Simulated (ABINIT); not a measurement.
A calculation with ABINIT 10.8.3 (patched build) of BAs (native input, structure typed inline):

Contents of run.abi:

```
# Pseudopotentials
pp_dirpath "./"
pseudos "B.GGA_PBE-JTH.xml, As.GGA_PBE-JTH.xml"

# Structure
acell 3*1.0 Angstrom
rprim
     2.9570103300     0.0000000000     0.0000000000
     0.0000000000     2.9570103300     0.0000000000
     0.0000000000     0.0000000000     2.9570103300
ntypat 2
znucl 5 33
natom 2
typat 1 2
xred
     0.5000000000     0.5000000000     0.5000000000
     0.0000000000     0.0000000000     0.0000000000

# Plane-wave basis
ecut 408.170794 eV
pawecutdg 30.0
pawxcdev 0

# k points
kptopt 1
ngkpt 9 9 9
nshiftk 1
shiftk 0.0 0.0 0.0

# Exchange and correlation
ixc 11

# Bands and occupations
nband 13
occopt 3
tsmear 0.05 eV

# SCF cycle
nstep 100
tolvrs 1.0e-9

# Output
iomode 3
prtwf 0
prtden 0
prteig 0
prtebands 0
```

Potentials or basis: JTH PAW PBE v2.0.

Launch:

```console
$ abinit run.abi > log 2>&1
```

The cell was built by a generator and needn't be a form met in nature.

Q: Write the same calculation in another form: ASE script, structure typed inline.

A: As run:

File run.py:

```python
import json, os
import numpy as np
from ase.units import GPa
from ase.calculators.abinit import Abinit, AbinitProfile
from ase import Atoms

atoms = Atoms(['B', 'As'],
              cell=[[2.95701033, 0.0, 0.0], [0.0, 2.95701033, 0.0], [0.0, 0.0, 2.95701033]],
              scaled_positions=[[0.5, 0.5, 0.5], [0.0, 0.0, 0.0]],
              pbc=True)

profile = AbinitProfile(command='abinit', pp_paths=[os.path.abspath('pseudos')])
params = dict(
    pps='pawxml', xc='PBE',
    ecut=408.1708,
    pawecutdg=816.3416,
    pawxcdev=0,
    kptopt=1,
    ngkpt=[9, 9, 9],
    nshiftk=1,
    shiftk=[0.0, 0.0, 0.0],
    ixc=11,
    nband=13,
    occopt=3,
    tsmear=0.05,
    nstep=100,
    tolvrs=1e-09,
    prtwf=0,
    prtden=0,
)

atoms.calc = Abinit(profile=profile, directory='run', **params)
energy = atoms.get_potential_energy()
forces = atoms.get_forces()
stress = atoms.get_stress()
print(f'energy {energy:.6f} eV')
print('forces (eV/A)')
print(np.round(forces, 5))
print('stress (GPa, Voigt, tension positive)', np.round(stress / GPa, 4))
json.dump(dict(energy=energy, forces=forces.tolist(), stress=stress.tolist(), cell=atoms.cell.tolist(), frac=atoms.get_scaled_positions(wrap=False).tolist()), open('results.json', 'w'))
```

Potentials or basis: JTH PAW PBE v2.0.

Command:

```console
$ python run.py
```

Both were run:

|  | native input, structure typed inline | ASE script, structure typed inline |
| --- | --- | --- |
| Pressure | -2.0 GPa | -2.0 GPa |
| Band gap on the k mesh | none (metal or under the smearing width) | none (metal or under the smearing width) |
| Valence electrons inside the program's atomic spheres | B 1.43; As 12.52 | B 1.43; As 12.52 |

Keys that steer only the numerical path or the files written may differ.

Of two timed runs behind this (PBE single point; inputs of 2 atoms), the shorter took 7.2 s of wall time and the longer 7.8 s, on one thread of Arm Neoverse V1. The hosts were shared, so the times are rough.
